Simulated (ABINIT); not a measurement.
A run of ABINIT 10.8.3 (patched build) is set up as follows.

Contents of run.abi:

```
# Datasets
ndtset 2

# Pseudopotentials
pp_dirpath "./"
pseudos "Cr.LDA_PW-JTH.xml, N.LDA_PW-JTH.xml"

# Structure
structure "poscar:POSCAR"
natom 4

# Plane-wave basis
ecut 598.650497 eV
pawecutdg 44.0

# k points
kptopt 2
ngkpt 4 4 3
nshiftk 1
shiftk 0.0 0.0 0.0

# Exchange and correlation
ixc 7

# Bands and occupations
nband 25
occopt 3
tsmear 0.00183747

# Spin
nsppol 2
spinat
     0.0000000000     0.0000000000     3.0000000000
     0.0000000000     0.0000000000    -3.0000000000
     0.0000000000     0.0000000000     0.0000000000
     0.0000000000     0.0000000000     0.0000000000
nsym 1

# DFT+U
usepawu 1
lpawu 2 -1
upawu 0.0 0.0 eV
jpawu 0.0 0.0 eV
dmatpuopt 3

# SCF cycle
nstep 120
tolvrs 1.0e-9

# Output
prteig 0
prtebands 0
prtden 0
prtwf 0

# Linear response
irdwfk 1
macro_uj 1
pawujat 1
pawujv1 -0.1 eV
pawujv2 0.1 eV
```

File POSCAR:

```
CrN
1.0
    3.2425834300      0.0000000000      0.0000000000
    0.0000000000      3.2425834300      0.0000000000
    0.0000000000      0.0000000000      4.7477614200
Cr N
2 2
Direct
    0.0000000000      0.0000000000      0.0000000000  Cr
    0.5000000000      0.5000000000      0.0000000000  Cr
    0.5000000000      0.0000000000      0.2670000000  N
    0.0000000000      0.5000000000      0.7330000000  N
```

gs.abi

```
# Pseudopotentials
pp_dirpath "./"
pseudos "Cr.LDA_PW-JTH.xml, N.LDA_PW-JTH.xml"

# Structure
structure "poscar:POSCAR"
natom 4

# Plane-wave basis
ecut 598.650497 eV
pawecutdg 44.0

# k points
kptopt 2
ngkpt 4 4 3
nshiftk 1
shiftk 0.0 0.0 0.0

# Exchange and correlation
ixc 7

# Bands and occupations
nband 25
occopt 3
tsmear 0.00183747

# Spin
nsppol 2
spinat
     0.0000000000     0.0000000000     3.0000000000
     0.0000000000     0.0000000000    -3.0000000000
     0.0000000000     0.0000000000     0.0000000000
     0.0000000000     0.0000000000     0.0000000000
nsym 1

# DFT+U
usepawu 1
lpawu 2 -1
upawu 0.0 0.0 eV
jpawu 0.0 0.0 eV
dmatpuopt 3

# SCF cycle
nstep 120
tolvrs 1.0e-9

# Output
prteig 0
prtebands 0
prtden 0
```

Potentials or basis: JTH PAW LDA v2.0.

Command:

```console
$ abinit gs.abi > log 2>&1
$ ln -s gso_WFK runi_DS1_WFK
$ ln -s gso_WFK runi_DS2_WFK
$ abinit run.abi > log 2>&1
$ lruj runo_DS1_LRUJ.nc runo_DS2_LRUJ.nc > lruj.log 2>&1
```

Question: Estimate the Hubbard U from linear response.

Answer: 8.31 eV.

Question: Estimate the largest force.

Answer: 4.866 eV/Å.

Question: What does it give for the site moments?

Answer: Cr +0.20, -0.20; N +0.00 μB.

Question: Estimate the net moment.

Answer: 0.00 μB per cell.

Eigenvalues of the final occupation matrices:
```
  site  spin  trace               eigenvalues
atom 1     1   1.98  0.30 0.37 0.37 0.40 0.53
atom 1     2   1.79  0.28 0.30 0.35 0.35 0.51
atom 2     1   1.79  0.28 0.30 0.35 0.35 0.51
atom 2     2   1.98  0.30 0.37 0.37 0.40 0.53
```

Caveat: the k mesh is coarse (spacing up to 0.48 Å⁻¹), so the values aren't converged; the shifted atom has its images in every cell, so this scalar value isn't converged in cell size and belongs to these projectors alone; forces of over 1 eV/Å show positions far from the minimum, so gaps and moduli don't describe the material at rest. The state reached can hang on the start; a lower one may exist.

Timing: the ABINIT run behind this (4 atoms in its input) took 5.8 min (wall time) on one thread of Intel Xeon 6975P-C (Granite Rapids). The host was shared with other jobs, which can slow a run.
